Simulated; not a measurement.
Level of theory: DFT PBE, scalar-relativistic, plane waves, PAW. Cutoff 420 eV, Γ-centred meshes of about 0.25 Å⁻¹ or finer for metals and 0.3 Å⁻¹ for insulators (2π included), Gaussian smearing. No spin polarisation.

These are static total energies at zero pressure.

Two relaxed structures of La2O:

A.

```
CELL_PARAMETERS angstrom
4.06438 0.00000 0.00000
-2.03219 3.51986 0.00000
0.00000 0.00000 5.76520
ATOMIC_POSITIONS crystal
La 0.66667 0.33333 0.00000
La 0.33333 0.66667 0.50000
O 0.66667 0.33333 0.50000
```

B.

```
CELL_PARAMETERS angstrom
3.82580 0.00000 0.00000
-1.91290 3.31324 0.00000
0.00000 0.00000 19.10608
ATOMIC_POSITIONS crystal
La 0.33333 0.66667 0.07870
La 0.66667 0.33333 0.25133
La 0.66667 0.33333 0.92129
La 0.33333 0.66667 0.74867
La 0.33333 0.66667 0.42460
La 0.66667 0.33333 0.57540
O 0.66667 0.33333 0.12988
O 0.33333 0.66667 0.87012
O 0.00000 0.00000 0.00000
```

Question: Which is lower in energy, and by how much?

Answer: B is lower, by 9 meV/atom. A has space group P-6m2 (No. 187), 27.5 Å³/atom and no gap on its mesh; B has space group P-3m1 (No. 164), 26.9 Å³/atom and no gap. Counting O atoms around La (those within 1.25 times the shortest such distance or 1.15 times the sum of covalent radii; a plus sign parts nearer from farther groups; the shortest distance is added where it is long for a bond; a slash parts the counts of unlike sites), A has La 2/3 and B has La 1/3+3/3+3 from 6.0 Å. Both come from trial cells of a structure search, whose lowest cell (P4/mmm, 23.2 Å³/atom) lies 40 meV/atom below the lower of the two.

For metals, differences of a few meV/atom aren't resolved. With atoms moved at random, B came back. A had no clear such test and can be a saddle point. Some structure types and database cells were kept out of the candidates from the start, so a known form may be missing.

B is best read as an intergrowth rather than a uniform suboxide. Its oxygen lies in a slab stacked much like the trivalent sesquioxide, with octahedral and tetrahedral oxygen sites, while the La layers at 6.0 Å from the nearest oxygen are in effect elemental metal. In A, oxygen is spread evenly and bonds mainly to the three La atoms in its own plane, the axial contacts being long and weak. The better oxygen coordination in B, together with its intact La–La bonding, probably accounts for its modest advantage of 9 meV/atom. The missing gap in both fits the electron count: oxygen takes up only a minority of the La valence electrons, and the rest stay in La 5d/6s bands. Neither structure is the ground state, since the much denser P4/mmm cell lies lower still. The segregation in B suggests a tendency to disproportionate into metal and sesquioxide, but without the energies of those two phases, the stability of La2O itself remains open.

Run times: 3 of the runs behind this (PBE cell relaxation; inputs of 3 to 9 atoms) took 31 s to 3.2 min of wall time each, on one thread of Intel Xeon 6975P-C (Granite Rapids). Launch command: `dft run input.yaml --threads 1 --pin off --max-ram 2560MiB --backend cpu --events-out ev --progress --plain --runs-dir out`. The hosts were shared, and the program was a development build.
